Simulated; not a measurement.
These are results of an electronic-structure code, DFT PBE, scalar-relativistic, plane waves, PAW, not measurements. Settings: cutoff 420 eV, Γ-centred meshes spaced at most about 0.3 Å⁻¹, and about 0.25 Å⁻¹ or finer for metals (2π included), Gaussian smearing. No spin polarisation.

These are static total energies at zero pressure.

**Question.** Order these relaxed structures of Nb2SiB2 by energy, lowest first, with the energy over the lowest of them.
1.

```
CELL_PARAMETERS angstrom
-1.44839 1.44839 7.46249
1.44839 -1.44839 7.46249
1.44839 1.44839 -7.46249
ATOMIC_POSITIONS crystal
Nb 0.37702 0.37702 0.00000
Nb 0.62298 0.62298 0.00000
Si 0.00000 0.00000 0.00000
B 0.75000 0.25000 0.50000
B 0.25000 0.75000 0.50000
```

2.

```
CELL_PARAMETERS angstrom
3.89277 0.00000 0.00000
0.00000 3.89277 0.00000
0.00000 0.00000 5.54770
ATOMIC_POSITIONS crystal
Nb 0.00000 0.00000 0.26831
Nb 0.00000 0.00000 0.73169
Si 0.50000 0.50000 0.50000
B 0.00000 0.50000 0.50000
B 0.50000 0.00000 0.50000
```

3.

```
CELL_PARAMETERS angstrom
4.06750 0.00000 0.00000
-2.03375 3.52256 0.00000
0.00000 0.00000 4.61788
ATOMIC_POSITIONS crystal
Nb 0.33333 0.66667 0.25788
Nb 0.66667 0.33333 0.74212
Si 0.00000 0.00000 0.00000
B 0.33333 0.66667 0.75142
B 0.66667 0.33333 0.24859
```

**Answer.** 1 (0 meV/atom), 3 (121 meV/atom), 2 (722 meV/atom). Forms: cell 1 I4/mmm; cell 3 P-3m1; cell 2 P4/mmm. Counting B or Si atoms around Nb (for each partner element, those within 1.25 times its shortest distance or 1.15 times the sum of covalent radii, where it is the nearest in units of that sum or under 1.3; a plus sign parts groups by distance over the sum of covalent radii): cell 1 has Nb 8; cell 3 has Nb 8; cell 2 has Nb 4+4. All come from invented guesses.

Cells relaxed within their symmetry can be saddle points. Some structure types and database cells were kept out of the candidates from the start, so a known form may be missing.
